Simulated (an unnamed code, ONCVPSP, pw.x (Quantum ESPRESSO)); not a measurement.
Equation-of-state test of one ONCV potential (thorium (Th))

- Element: Th
- Generator: ONCVPSP 4.0.1
- Type: optimised norm-conserving Vanderbilt (ONCV)
- Functional: PBE
- Relativity: scalar-relativistic
- Frozen core: [Xe] 4f14 5d10
- Valence charge: 12
- Reference configuration: 6s2 6p6 6d2 7s2
- Partial waves: 6s+7s: rc 2.40 bohr, ncon 4, nbas 8, qcut 5.1 1/bohr, 2 projectors; 6p: rc 2.30 bohr, ncon 4, nbas 7, qcut 4.8 1/bohr, 2 projectors, debl 3.3 Ha; 6d: rc 3.05 bohr, ncon 4, nbas 8, qcut 3.1 1/bohr, 2 projectors, debl 1.8 Ha; f scattering state at 0.44 Ha: rc 3.30 bohr, ncon 4, nbas 8, qcut 3.3 1/bohr, 1 projector
- Local potential: polynomial inside 1.70 bohr (lpopt 5, dvloc0 6 Ha)
- Core correction: none

In the f channel the program set the typed energies aside and used -0.140 Ha.

Atomic tests: cutoffs needed: 9.5 Ha and 12 Ha (the cutoffs (Ha) at which the residual kinetic energy of the hardest occupied pseudo-wave falls to 1 and 0.1 mHa per electron) The cutoffs count occupied waves only; projector 1 of the f channel, the hardest unoccupied one, needs 25 Ha at the loose tolerance.; ghost test: no bound ghost flagged; GHOST(+) flagged for s at 421.2 eV; largest excitation error: -19 meV (all-electron minus pseudo) for 6s2 6p6 6d3 7s0, out of 4 test configurations.

Crystal test: bcc Th in pw.x 7.5, no spin, 12³ k-points, Fermi–Dirac smearing 0.01 Ry, cutoffs 35/140 Ry. The reference is all-electron LAPW (unnamed code) with the same functional, mesh and smearing; V0 and B0 come from Birch–Murnaghan fits to the pressures at five volumes. Errors are pseudo minus all-electron; Δ is the rms difference of the E(V) curves that follow from these fits, minima aligned, over ±6 % about the mean V0. Mesh and smearing are coarse, so the numbers serve the comparison and aren't converged zero-temperature values; the lattice is a test structure that the element need not adopt.

All-electron: a0 = 4.029 Å (V0 = 32.69 Å³/atom), B0 = 58.8 GPa.

Problem. How far does the potential miss the all-electron equation of state?

Solution. mean pressure error (GPa): +0.30; a0 (Å): 4.036; a0 error (%): +0.18; B0 error (%): -1.8; Δ (meV/atom): 2.2.

```csv
V (Å³/atom),P all-electron (GPa),P pseudo (GPa)
31.235,2.92,3.22
32.057,1.19,1.51
32.879,-0.33,-0.02
33.701,-1.69,-1.39
34.523,-2.89,-2.60
```

Problem. At the middle volume, how do free energy and pressure move when the wave cutoff is lowered (ecutrho kept at four times it)?

Solution.

```csv
cutoff (Ry),shift of F (meV/atom),shift of P (GPa)
16,+1054.5,-19.98
21,+116.2,-2.92
28,+31.1,-0.45
```

Input at the middle volume:

```
&control
  calculation='scf', prefix='x', pseudo_dir='./', outdir='./tmp', tstress=.true., disk_io='none'
/
&system
  ibrav=0, nat=1, ntyp=1, ecutwfc=35, ecutrho=140, nbnd=14,
  occupations='smearing', smearing='fd', degauss=0.01
/
&electrons
  conv_thr=1e-09, mixing_beta=0.4, electron_maxstep=70
/
ATOMIC_SPECIES
Th 1.0 Th.UPF
CELL_PARAMETERS angstrom
  -2.01814734 2.01814734 2.01814734
  2.01814734 -2.01814734 2.01814734
  2.01814734 2.01814734 -2.01814734
ATOMIC_POSITIONS crystal
Th 0.0000 0.0000 0.0000
K_POINTS automatic
12 12 12 0 0 0
```

```bash
pw.x < Th.scf.in > Th.scf.out
```

Lines of the output:

```
Message from routine setup:
     using ibrav=0 with symmetry is DISCOURAGED, use correct ibrav instead
     lattice parameter (alat)  =       6.6056  a.u.
     unit-cell volume          =     221.8785 (a.u.)^3
     number of electrons       =        12.00
     number of Kohn-Sham states=           14
     kinetic-energy cutoff     =      35.0000  Ry
     charge density cutoff     =     140.0000  Ry
     scf convergence threshold =      1.0E-09
     Exchange-correlation= PBE
     number of k points=    72  Fermi-Dirac smearing, width (Ry)=  0.0100
     iteration #  1     ecut=    35.00 Ry     beta= 0.40
     total energy              =     -72.18466697 Ry
     estimated scf accuracy    <       0.00366396 Ry
     iteration #  2     ecut=    35.00 Ry     beta= 0.40
     total energy              =     -72.18471480 Ry
     estimated scf accuracy    <       0.00071091 Ry
     iteration #  3     ecut=    35.00 Ry     beta= 0.40
     total energy              =     -72.18484796 Ry
     estimated scf accuracy    <       0.00004419 Ry
     iteration #  4     ecut=    35.00 Ry     beta= 0.40
     total energy              =     -72.18485204 Ry
     estimated scf accuracy    <       0.00000126 Ry
     iteration #  5     ecut=    35.00 Ry     beta= 0.40
     total energy              =     -72.18485227 Ry
     estimated scf accuracy    <       0.00000015 Ry
     iteration #  6     ecut=    35.00 Ry     beta= 0.40
     total energy              =     -72.18485229 Ry
     estimated scf accuracy    <          4.8E-09 Ry
     iteration #  7     ecut=    35.00 Ry     beta= 0.40
     the Fermi energy is    15.2081 ev
!    total energy              =     -72.18485230 Ry
     estimated scf accuracy    <          2.8E-11 Ry
     smearing contrib. (-TS)   =      -0.00823735 Ry
     The total energy is F=E-TS. E is the sum of the following terms:
     one-electron contribution =       0.04519994 Ry
     hartree contribution      =       5.82725534 Ry
     xc contribution           =      -9.34370135 Ry
     ewald contribution        =     -68.70536887 Ry
     convergence has been achieved in   7 iterations
          total   stress  (Ry/bohr**3)                   (kbar)     P=       -0.24
     Message from routine punch:
     Nothing written, as per user request (disk_io='none')
```

The run at the middle volume (72 k-points, 7 iterations) took about 8.1 s on one core of a shared host (Intel(R) Xeon(R) 6975P-C, 192 threads, 756 GiB, load 142).
